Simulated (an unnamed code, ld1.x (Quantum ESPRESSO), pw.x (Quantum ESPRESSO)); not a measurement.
Equation-of-state test of one TM potential (rhenium (Re))

| Property | Result |
| --- | --- |
| Element | Re |
| Generator | ld1.x (Quantum ESPRESSO) 7.5 |
| Type | norm-conserving Troullier–Martins (Kleinman–Bylander form) |
| Functional | LDA (PW92) |
| Relativity | scalar-relativistic |
| Frozen core | [Xe] 4f14 |
| Valence charge | 7 |
| Reference configuration | 5d5 6s0.5 6p0 (charge +1.5) |
| Partial waves | 6p (bound, empty): rc 2.80 bohr; 5d (bound): rc 1.55 bohr; 6s (bound): rc 2.60 bohr |
| Local potential | the s channel |
| Core correction | none |

Atomic tests: cutoffs needed: 35 Ry and 55 Ry (the cutoffs (Ry, on a coarse ladder) from which the occupation-weighted sum of valence levels, in a spherical-Bessel basis at the reference potential, stays within 10 and 1 mRy of its value at 400 Ry); ghost test: no extra level below or beside the all-electron valence levels (p, d, s, f tested) (spherical-Bessel basis up to 400 Ry, 20 bohr box); largest excitation error: -45 meV (all-electron minus pseudo) for 5d6 6s0 6p0, out of 7 test configurations.

Crystal test: fcc Re in pw.x 7.5, no spin, 15³ k-points, Fermi–Dirac smearing 0.01 Ry, cutoffs 70/280 Ry. The reference is all-electron LAPW (unnamed code) with the same functional, mesh and smearing; V0 and B0 come from Birch–Murnaghan fits to the pressures at five volumes. Errors are pseudo minus all-electron; Δ is the rms difference of the E(V) curves that follow from these fits, minima aligned, over ±6 % about the mean V0. Mesh and smearing are coarse, so the numbers serve the comparison and aren't converged zero-temperature values; the lattice is a test structure that the element need not adopt.

```json
{"V (Å³/atom)": "13.650", "P all-electron (GPa)": "23.89", "P pseudo (GPa)": "22.72"}
{"V (Å³/atom)": "14.009", "P all-electron (GPa)": "11.55", "P pseudo (GPa)": "10.23"}
{"V (Å³/atom)": "14.368", "P all-electron (GPa)": "0.76", "P pseudo (GPa)": "-0.68"}
{"V (Å³/atom)": "14.727", "P all-electron (GPa)": "-8.68", "P pseudo (GPa)": "-10.20"}
{"V (Å³/atom)": "15.086", "P all-electron (GPa)": "-16.93", "P pseudo (GPa)": "-18.49"}
```

All-electron: a0 = 3.862 Å (V0 = 14.40 Å³/atom), B0 = 399.9 GPa.

Pseudopotential: mean pressure error (GPa): -1.40; a0 (Å): 3.857; a0 error (%): -0.12; B0 error (%): +2.5; Δ (meV/atom): 4.4. The largest radius (2.80 bohr) exceeds half the bond length (2.58 bohr), so the spheres overlap, which is one possible source of error among others.

Q: At the middle volume, how do free energy and pressure move when the wave cutoff is lowered (ecutrho kept at four times it)?

A:

| cutoff (Ry) | shift of F (meV/atom) | shift of P (GPa) |
| --- | --- | --- |
| 32 | +72.2 | -4.98 |
| 42 | +28.4 | +0.05 |
| 56 | +9.7 | -0.45 |

Input at the middle volume:

```
&control
  calculation='scf', prefix='x', pseudo_dir='./', outdir='./tmp', tstress=.true., disk_io='none'
/
&system
  ibrav=0, nat=1, ntyp=1, ecutwfc=70, ecutrho=280, nbnd=11,
  occupations='smearing', smearing='fd', degauss=0.01
/
&electrons
  conv_thr=1e-09, mixing_beta=0.4, electron_maxstep=70
/
ATOMIC_SPECIES
Re 1.0 Re.UPF
CELL_PARAMETERS angstrom
  0.00000000 1.92954735 1.92954735
  1.92954735 0.00000000 1.92954735
  1.92954735 1.92954735 0.00000000
ATOMIC_POSITIONS crystal
Re 0.0000 0.0000 0.0000
K_POINTS automatic
15 15 15 0 0 0
```

```bash
pw.x < Re.scf.in > Re.scf.out
```

Lines of the output:

```
Message from routine setup:
     using ibrav=0 with symmetry is DISCOURAGED, use correct ibrav instead
     lattice parameter (alat)  =       5.1567  a.u.
     unit-cell volume          =      96.9601 (a.u.)^3
     number of electrons       =         7.00
     number of Kohn-Sham states=           11
     kinetic-energy cutoff     =      70.0000  Ry
     charge density cutoff     =     280.0000  Ry
     scf convergence threshold =      1.0E-09
     Exchange-correlation= PW
     number of k points=   120  Fermi-Dirac smearing, width (Ry)=  0.0100
     iteration #  1     ecut=    70.00 Ry     beta= 0.40
     total energy              =     -22.47089132 Ry
     estimated scf accuracy    <       0.56659539 Ry
     iteration #  2     ecut=    70.00 Ry     beta= 0.40
     total energy              =     -22.44199488 Ry
     estimated scf accuracy    <       0.09704697 Ry
     iteration #  3     ecut=    70.00 Ry     beta= 0.40
     total energy              =     -22.45684206 Ry
     estimated scf accuracy    <       0.00023485 Ry
     iteration #  4     ecut=    70.00 Ry     beta= 0.40
     total energy              =     -22.45686320 Ry
     estimated scf accuracy    <       0.00019256 Ry
     iteration #  5     ecut=    70.00 Ry     beta= 0.40
     total energy              =     -22.45689971 Ry
     estimated scf accuracy    <       0.00003145 Ry
     iteration #  6     ecut=    70.00 Ry     beta= 0.40
     total energy              =     -22.45690543 Ry
     estimated scf accuracy    <       0.00000055 Ry
     iteration #  7     ecut=    70.00 Ry     beta= 0.40
     total energy              =     -22.45690553 Ry
     estimated scf accuracy    <          8.2E-09 Ry
     iteration #  8     ecut=    70.00 Ry     beta= 0.40
     total energy              =     -22.45690552 Ry
     estimated scf accuracy    <       0.00000002 Ry
     iteration #  9     ecut=    70.00 Ry     beta= 0.40
     the Fermi energy is    17.5221 ev
!    total energy              =     -22.45690552 Ry
     estimated scf accuracy    <          1.6E-11 Ry
     smearing contrib. (-TS)   =      -0.00353167 Ry
     The total energy is F=E-TS. E is the sum of the following terms:
     one-electron contribution =      13.14302914 Ry
     hartree contribution      =       0.40436469 Ry
     xc contribution           =      -5.19457323 Ry
     ewald contribution        =     -30.80619445 Ry
     convergence has been achieved in   9 iterations
          total   stress  (Ry/bohr**3)                   (kbar)     P=       -6.82
     Message from routine punch:
     Nothing written, as per user request (disk_io='none')
```

The run at the middle volume (120 k-points, 9 iterations) took about 17 s on one core of a shared host (Neoverse-V1, 64 threads, 503 GiB, load 20).
